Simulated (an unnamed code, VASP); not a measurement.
# One calculation of BeSe, two programs

File POSCAR:

```
BeSe
1.0
    0.0000000000      2.6853092055      2.6853092055
    2.6853092055      0.0000000000      2.6853092055
    2.6853092055      2.6853092055      0.0000000000
Be Se
1 1
Direct
    0.0000000000      0.0000000000      0.0000000000
    0.2500000000      0.2500000000      0.2500000000
```

The input INCAR.step1:

```
PREC = Accurate ; ENCUT = 520
ISMEAR = 0 ; SIGMA = 0.01
LREAL = False ; LASPH = True
NELM = 60 ; NBANDS = 11
GGA = PE ; ALGO = Normal
EDIFF = 1E-4 ; LWAVE = True
LCHARG = False
```

INCAR.step2

```
PREC = Accurate ; ENCUT = 520
EDIFF = 1E-6 ; ISMEAR = 0
SIGMA = 0.01 ; LREAL = False
LASPH = True ; NELM = 60
ALGO = Normal ; ISIF = 2
LWAVE = False ; LCHARG = False
METAGGA = R2SCAN ; LMIXTAU = True
NBANDS = 11 ; ISTART = 1
```

File KPOINTS:

```
regular mesh
0
Gamma
  8 8 8
```

Input for the unnamed code:

```yaml
crystal:
  lattice:
    - [0.0, 2.6853092055, 2.6853092055]
    - [2.6853092055, 0.0, 2.6853092055]
    - [2.6853092055, 2.6853092055, 0.0]
  atoms:
    - { symbol: Be, position: [0.0, 0.0, 0.0] }
    - { symbol: Se, position: [0.25, 0.25, 0.25] }
kpoints:
  mp_grid: { grid: [8, 8, 8] }
  band_path:
    path:
      - [0.0, 0.0, 0.0]
      - [-0.5, -0.5, 0.0]
      - [-0.375, -0.375, 0.25]
      - [-0.375, 0.0, 0.375]
      - [0.0, 0.0, 0.5]
      - [-0.5, -0.25, 0.25]
    npoints: 1
hamiltonian:
  xc: r2scan
scf:
  occupations: { method: fixed }
  n_extra_bands: 4
output:
  forces: true
  stress: true
  eigenvalues: true
```

Change from the starting cell: hydrostatic strain +4.0%.

Alike in both runs: task single point; functional r2SCAN; k mesh 8 × 8 × 8; no spin polarisation.

|  | VASP | unnamed code |
| --- | --- | --- |
| version | VASP 6.6.1 | unnamed code |
| potentials or method | VASP PAW PBE potentials, release 64 (Be, Se) | plane waves, PAW |
| plane-wave cutoff (eV) | 520 | 500 |
| occupations | gaussian, width 0.01 eV | fixed |
| valence electrons in the cell | 8 | 18 |

The unnamed code gave:

- gap on the k mesh at the Fermi level (eV): 3.34
- pressure (GPa): -7.5

Question: Estimate VASP's values.

Answer: gap on the k mesh at the Fermi level (eV): 3.34; pressure (GPa): -7.4.

The two sets of potentials don't hold the same shells in valence.

Caveats: the PAW data sets were made with another functional, which shifts forces and pressure a little (VASP). A k mesh can miss the band edges.

Time and hardware:

|  | unnamed code | VASP |
| --- | --- | --- |
| wall time | 1.6 s | not given |
| run on | 4 threads | 1 core |
| processor | not recorded | Intel Xeon Platinum 8175M (Skylake/Cascade Lake) |
| launch command | `dft run input.yaml --threads 4 --pin off --max-ram 3686MiB --backend cpu --events-out ev --progress --plain --runs-dir out` | `mpirun -np 1 vasp_std > vasp.out` |

Each run was timed once on a shared host, so it is rough. A time includes anything else that the run computed. The unnamed code was a development build.
